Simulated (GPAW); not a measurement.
A run of GPAW 26.7.0:

Contents of run.py:

```python
from ase import Atoms
from ase.dft.bandgap import bandgap
from ase.io import write
from ase.units import GPa
from gpaw import GPAW, PW

atoms = Atoms(['Zr', 'Zr', 'O', 'O', 'O', 'O'],
              cell=[[1.74308349, -3.86927258, 0.0],
                    [1.74308349, 3.86927258, 0.0],
                    [0.0, 0.0, 5.43445104]],
              scaled_positions=[[0.62181199, 0.37818801, 0.75],
                                [0.37818801, 0.62181199, 0.25],
                                [0.0, 0.0, 0.0],
                                [0.0, 0.0, 0.5],
                                [0.306862, 0.693138, 0.75],
                                [0.693138, 0.306862, 0.25]],
              pbc=True)

calc = GPAW(mode=PW(650),
            xc='PBE',
            kpts={'size': (6, 6, 4), 'gamma': True},
            occupations={'name': 'fermi-dirac', 'width': 0.05},
            nbands=43,
            maxiter=120,
            txt='gpaw.txt')
atoms.calc = calc
energy = atoms.get_potential_energy()
forces = atoms.get_forces()
stress = atoms.get_stress()
calc.write('gs.gpw')
write('result.traj', atoms)
print(f'Energy: {energy:.6f} eV')
print('Forces (eV/A):')
print(forces.round(4))
print('Stress (GPa):', (stress / GPa).round(3))
print('Fermi level:', round(calc.get_fermi_level(), 4), 'eV')
print(f'Gap: {bandgap(calc)[0]:.4f} eV, direct: {bandgap(calc, direct=True)[0]:.4f} eV')
```

Potentials or basis: GPAW PAW data sets (gpaw-data 1.2.1), pw.

Launch:

```sh
$ OMP_NUM_THREADS=1 python run.py
```

Hardware: 1 thread of Intel(R) Xeon(R) Platinum 8375C CPU @ 2.90GHz (Ice Lake) (shared host).

Task: Estimate the wall time of this run.

Result: It took 120 s on 1 thread of Intel(R) Xeon(R) Platinum 8375C CPU @ 2.90GHz (Ice Lake), with other jobs on the host, peak memory 0.28 GiB. Counts: scf iterations 12, plane waves 2784, bands 43, k points 47.
